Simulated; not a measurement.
Two states of Gd2SO2

```
S O Gd
1.0
     3.76490    0.01306   -0.04274
    -1.87114    3.20411    0.03956
    -0.07563    0.03717    6.61801
S O Gd
1 2 2
Direct
  0.00386 0.00173 0.00700
  0.34360 0.68102 0.60778
  0.69983 0.34854 0.37479
  0.35007 0.66564 0.29137
  0.65751 0.32560 0.69402
```

Single point with LDA, with U_eff = 6.16 eV on Gd f (all-electron-ortho-atomic projectors). Cutoff 420 eV, PAW datasets, 6×6×3 (shifted by 0, 0.5, 0 steps) k mesh, methfessel-paxton filling (width 0.0282 eV).

State A: Gd4 up, Gd5 down (collinear spin). State B: Gd4 up, Gd5 up (collinear spin).

Q: Which state is lower, and how do they differ?

A: State A is lower by 1.6 meV an atom at zero smearing.

```csv
state,free energy (meV/atom),largest moment in a small sphere (μB),net moment (μB/cell),gap on mesh (eV),pressure (GPa),largest force (eV/Å)
A,0.0,6.76,0.00,1.96,9.6,3.57
B,1.6,6.76,14.00,1.78,9.7,3.58
```

Origin: a cell with some sites substituted, so it need not be a known compound. Caveats: an odd or shifted mesh can miss the band edges, so this level's true gap may be smaller; atoms or cell far from equilibrium.

Of two timed runs behind this (inputs of 5 atoms), the shorter took 50 s of wall time and the longer 52 s, on one thread (processor not recorded). The program was a development build.
